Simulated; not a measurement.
Theory: DFT PBE, scalar-relativistic, plane waves, PAW. All cells share a 420 eV cutoff and Γ-centred k meshes spaced at most about 0.3 Å⁻¹ (about 0.25 or finer for metals, 2π included). No spin polarisation.

These are static total energies at zero pressure.

**Question.** Order these relaxed structures of Be2B3 by energy, lowest first, with the energy over the lowest of them.
1.

Space group Cmmm (No. 65). a = 4.156 Å, b = 6.481 Å, c = 2.840 Å, α = 90.00°, β = 90.00°, γ = 90.00°
| atom | site | symmetry | x | y | z |
| --- | --- | --- | --- | --- | --- |
| Be | 4j | m2m | 0.5000 | 0.7700 | 0.5000 |
| B | 2b | mmm | 0.5000 | 0.0000 | 0.0000 |
| B | 4h | 2mm | 0.7872 | 0.0000 | 0.5000 |

2.

Space group C2/m (No. 12). a = 10.307 Å, b = 2.976 Å, c = 5.095 Å, α = 90.00°, β = 97.91°, γ = 90.00°
```json
{"atom": "Be", "site": "4i", "symmetry": "m", "x": "0.3308", "y": "0.5000", "z": "0.9140"}
{"atom": "Be", "site": "4i", "symmetry": "m", "x": "0.3985", "y": "0.5000", "z": "0.4930"}
{"atom": "B", "site": "4i", "symmetry": "m", "x": "0.0267", "y": "0.0000", "z": "0.8408"}
{"atom": "B", "site": "4i", "symmetry": "m", "x": "0.2258", "y": "0.5000", "z": "0.5670"}
{"atom": "B", "site": "4i", "symmetry": "m", "x": "0.3802", "y": "0.0000", "z": "0.2091"}
```

3.

Space group P-6m2 (No. 187). a = 3.545 Å, b = 3.545 Å, c = 3.499 Å, α = 90.00°, β = 90.00°, γ = 120.00°
```json
{"atom": "Be", "site": "1f", "symmetry": "-6m2", "x": "0.6667", "y": "0.3333", "z": "0.5000"}
{"atom": "Be", "site": "1c", "symmetry": "-6m2", "x": "0.3333", "y": "0.6667", "z": "0.0000"}
{"atom": "B", "site": "2g", "symmetry": "3m.", "x": "0.0000", "y": "0.0000", "z": "0.7492"}
{"atom": "B", "site": "1e", "symmetry": "-6m2", "x": "0.6667", "y": "0.3333", "z": "0.0000"}
```

**Answer.** 2 (0 meV/atom), 1 (235 meV/atom), 3 (753 meV/atom). Counting B atoms around Be (those within 1.25 times the shortest such distance or 1.15 times the sum of covalent radii; a slash parts the counts of unlike sites): cell 2 has Be 6/7; cell 1 has Be 6; cell 3 has Be 2/9. Cell 2 holds B–B nets (shortest 1.68 Å); cell 1 holds B–B nets (shortest 1.77 Å); cell 3 holds B–B chains (shortest 1.74 Å). Origin: cell 1 and cell 3, invented; cell 2, invented, then shaken at random and relaxed again.

Cells relaxed within their symmetry can be saddle points. Some candidate types were left out of the draw beforehand, so a known form may be missing.
